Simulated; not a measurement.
Structure: Ga2AsN, ordered on the wurtzite lattice (Pmn2_1) with 8 atoms a cell, at its r2SCAN minimum. The symmetry is Pmn2_1 (No. 31, orthorhombic); a = 3.550 Å, b = 6.331 Å, c = 5.819 Å in the conventional setting, 16.35 Å³ an atom. N has 4 Ga at 1.96–2.10 Å; As has 4 Ga at 2.37–2.44 Å; Ga has 3 N at 2.04–2.10 Å and 1 As at 2.44 Å; Ga has 1 N at 1.96 Å and 3 As at 2.37 Å.

```xyz
8
Lattice="3.5502 0.0000 0.0000 0.0000 6.3312 0.0000 0.0000 0.0000 5.8190" Properties=species:S:1:pos:R:3 pbc="T T T"
N     0.0000    5.9291   -0.0577
As    1.7751    2.5536    0.0422
N     1.7751    0.4021    2.8518
As    0.0000    3.7776    2.9517
Ga    0.0000    6.0118    1.9809
Ga    1.7751    2.3070    2.3989
Ga    1.7751    0.3195    4.8904
Ga    0.0000    4.0242    5.3084
```

The questions ask for values computed with a plane-wave code on this geometry. (Calculated; non-magnetic; the phase may be known or hypothetical.)

Given (8×4×4 mesh): r2SCAN gives no gap: the lowest nominally empty band dips 0.08 eV below the top of the last filled one (its bottom at Z, the top at Y–Γ (0.20 of the way from Y)), so the cell is a metal or semimetal at this level.

**Question.** What does PBE give for the gap (8×4×4 mesh)?

**Answer.** PBE gives no gap: the lowest nominally empty band dips 0.31 eV below the top of the last filled one (its bottom at Z, the top at Y–Γ (0.20 of the way from Y)), so the cell is a metal or semimetal at this level.

**Question.** How does the gap change from r2SCAN to PBE+SOC (8×4×4)?

**Answer.** With PBE+SOC the bands overlap by 0.29 eV (counted from 1, band 92 peaks at Y–Γ (0.20 of the way from Y) and band 93 bottoms out at Z): no gap. Spin-orbit coupling itself accounts for +0.01 eV.

**Question.** What do these levels agree on?

**Answer.** No level opens a gap, but no hybrid is among them, and semilocal functionals can close a real gap.

Only the levels marked +SOC include spin-orbit coupling.

Where an edge lies off the special points, it is a point of the mesh or the k point where a search put PBE's edge or least direct gap, reused for the other functionals, whose own edges may lie a little apart.

Set aside, since their points miss a band edge that the other levels read or their mesh is too coarse: HSE06.

Time and hardware: 5 timed runs behind this (inputs of 8 atoms) took 18 to 77 s of wall time each (median 53 s), on 4 threads of Arm Neoverse V2. Of these: PBE band structure, 18 s; r2SCAN single point, 20 s; PBE relaxation, 53 s; r2SCAN relaxation, 68 s. Launch command: `dft run input.yaml --threads 4 --pin off --max-ram 6451MiB --backend cpu --events-out ev --progress --plain --runs-dir out`. Each time covers all that its run computed. The hosts were shared, and the program was a development build.
